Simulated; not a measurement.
**Band structure of MgTe**

```
Mg Te
1.0
     3.71263    0.00000    0.00000
     0.00000    3.71263    0.00000
     0.00000    0.00000    3.71263
Mg Te
1 1
Direct
  0.00000 0.00000 0.00000
  0.50000 0.50000 0.50000
```

Atoms are numbered in the order listed.

The cell was built from the CsCl type and relaxed in the same program, and has space group Pm-3m; it needn't be a known or the stable phase.

Level of theory: DFT, PBE, all-electron LAPW, Dirac equation with spin-orbit coupling.

Settings: a Γ-centred 11×11×11 k mesh, Fermi–Dirac smearing of 0.05 eV, basis error target 0.5 meV/atom, no spin polarisation.

Points in fractions of the reciprocal vectors of this cell: Γ (0, 0, 0), X (0, 0.5, 0), M (0.5, 0.5, 0), R (0.5, 0.5, 0.5). The path joins them by straight lines in the order Γ–X–M–Γ–R–X–R–M; legs that retrace an earlier one aren't tabulated. Energies are in eV from the Fermi level.

(1) Is there a gap?

(2) List the levels between -8 and 1.5 eV at the symmetry points.

Answers

(1) none: bands cross the Fermi level, a metal.

(2) 
Γ: -1.57 (×2), -0.77 (×4), 0.05 (×2)
X: -6.09 (×2), -0.43 (×2), 0.23 (×2)
M: -4.74 (×2), -4.39 (×2), -1.36 (×2), 0.77 (×2)
R: -3.75 (×2), -3.09 (×4), 0.73 (×4), 0.73 (×2)

Run time: the run behind this (2 atoms in its input) took 1.7 min on one thread of Arm Neoverse V1, with a peak memory of 0.46 GiB. Launch command: `dft run input.yaml --threads 1 --pin off --max-ram 2048MiB --backend cpu --events-out ev --progress --plain --runs-dir out`. The host was shared, and the program was a development build.
